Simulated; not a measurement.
## Field gradients at the nuclei in K2NaH6N3

The cell is a COD entry whose atoms were relaxed with PBE, the cell held.

```yaml
crystal:
  lattice:
    - [7.00440, 0.00000, 0.00000]
    - [0.00000, 7.00440, 0.00000]
    - [0.00000, 0.00000, 12.36170]
  atoms:
    - { symbol: K, position: [0.00000, 0.50000, 0.15059] }
    - { symbol: K, position: [0.50000, 0.00000, 0.65059] }
    - { symbol: K, position: [0.00000, 0.50000, 0.84941] }
    - { symbol: K, position: [0.50000, 0.00000, 0.34941] }
    - { symbol: K, position: [0.50000, 0.50000, 0.25000] }
    - { symbol: K, position: [0.50000, 0.50000, 0.75000] }
    - { symbol: K, position: [0.00000, 0.00000, 0.00000] }
    - { symbol: K, position: [0.00000, 0.00000, 0.50000] }
    - { symbol: Na, position: [0.36511, 0.32881, 0.00000] }
    - { symbol: Na, position: [0.67119, 0.36511, 0.50000] }
    - { symbol: Na, position: [0.63489, 0.67119, 0.00000] }
    - { symbol: Na, position: [0.32881, 0.63489, 0.50000] }
    - { symbol: H, position: [0.16501, 0.15188, 0.21958] }
    - { symbol: H, position: [0.84812, 0.16501, 0.71958] }
    - { symbol: H, position: [0.83499, 0.84812, 0.21958] }
    - { symbol: H, position: [0.15188, 0.83499, 0.71958] }
    - { symbol: H, position: [0.83499, 0.84812, 0.78042] }
    - { symbol: H, position: [0.15188, 0.83499, 0.28042] }
    - { symbol: H, position: [0.16501, 0.15188, 0.78042] }
    - { symbol: H, position: [0.84812, 0.16501, 0.28042] }
    - { symbol: H, position: [0.33269, 0.05936, 0.14852] }
    - { symbol: H, position: [0.94064, 0.33269, 0.64852] }
    - { symbol: H, position: [0.66731, 0.94064, 0.14852] }
    - { symbol: H, position: [0.05936, 0.66731, 0.64852] }
    - { symbol: H, position: [0.66731, 0.94064, 0.85148] }
    - { symbol: H, position: [0.05936, 0.66731, 0.35148] }
    - { symbol: H, position: [0.33269, 0.05936, 0.85148] }
    - { symbol: H, position: [0.94064, 0.33269, 0.35148] }
    - { symbol: H, position: [0.70749, 0.24867, 0.06504] }
    - { symbol: H, position: [0.75133, 0.70749, 0.56504] }
    - { symbol: H, position: [0.29251, 0.75133, 0.06504] }
    - { symbol: H, position: [0.24867, 0.29251, 0.56504] }
    - { symbol: H, position: [0.29251, 0.75133, 0.93496] }
    - { symbol: H, position: [0.24867, 0.29251, 0.43496] }
    - { symbol: H, position: [0.70749, 0.24867, 0.93496] }
    - { symbol: H, position: [0.75133, 0.70749, 0.43496] }
    - { symbol: N, position: [0.26902, 0.18897, 0.16459] }
    - { symbol: N, position: [0.81103, 0.26902, 0.66459] }
    - { symbol: N, position: [0.73098, 0.81103, 0.16459] }
    - { symbol: N, position: [0.18897, 0.73098, 0.66459] }
    - { symbol: N, position: [0.73098, 0.81103, 0.83541] }
    - { symbol: N, position: [0.18897, 0.73098, 0.33541] }
    - { symbol: N, position: [0.26902, 0.18897, 0.83541] }
    - { symbol: N, position: [0.81103, 0.26902, 0.33541] }
    - { symbol: N, position: [0.72605, 0.33892, 0.00000] }
    - { symbol: N, position: [0.66108, 0.72605, 0.50000] }
    - { symbol: N, position: [0.27395, 0.66108, 0.00000] }
    - { symbol: N, position: [0.33892, 0.27395, 0.50000] }
```

Atom numbers follow the list; atoms alike are taken as one site, whose name carries the number of the first.

Level of theory: DFT, r2SCAN, plane waves and PAW, scalar-relativistic, 500 eV cutoff, Γ-centred 4×4×3 k-points, Fermi–Dirac smearing 0.02 eV.

Conventions: |V_zz| ≥ |V_yy| ≥ |V_xx|, η = (V_xx − V_yy)/V_zz, C_Q = eQV_zz/h. Directions are in the Cartesian axes of the cell vectors above, for the atom listed; none is given where the gradient is under 0.02 or η is above 0.95.

```tsv
site	first atom	first shell	V_zz (10²¹ V/m²)	η	direction of V_zz (x, y, z)
K1	1	6 N at 2.89–3.10 Å	-0.31	0.69	-0.63 0.78 0.00
K5	5	4 N at 2.91 Å	3.62	0.00	0.00 0.00 1.00
K7	7	6 N at 3.05–3.07 Å	-1.12	0.34	0.66 0.75 0.00
Na	9	4 N at 2.36–2.53 Å	0.68	0.46	0.78 -0.63 0.00
H13	13	1 N at 1.03 Å	3.65	0.14	0.71 0.23 -0.66
H21	21	1 N at 1.03 Å	3.66	0.12	-0.45 0.87 0.21
H29	29	1 N at 1.03 Å	3.62	0.12	-0.12 -0.59 0.80
N37	37	2 H at 1.03 Å, angle 102°; also 1 Na at 2.36 Å, 4 K at 2.89–3.10 Å	-7.75	0.80	0.65 0.14 0.75
N45	45	2 H at 1.03 Å, angle 102°; also 2 Na at 2.41–2.53 Å, 3 K at 2.90–3.05 Å	-7.94	0.78	0.98 -0.21 0.00
```

An axis of threefold or higher order runs through K5, so V_zz lies along it and η is zero. At H13, H21 and H29 V_zz points along its bond to N (within 2°) in each case.

The largest force is 0.3 eV/Å, so the atoms aren't at the calculated equilibrium and relaxing them would move these values. The entry's hydrogen positions were far off; the other atoms hardly move on relaxation.

The run took 7.1 min of wall time (7.1 min of CPU time) and 2.5 GiB at its peak, on 1 thread of Arm Neoverse N1 (aarch64; 8 cores open to the job, memory cap 3.0 GiB, no GPU), a shared host with a load of 0.6 a core.
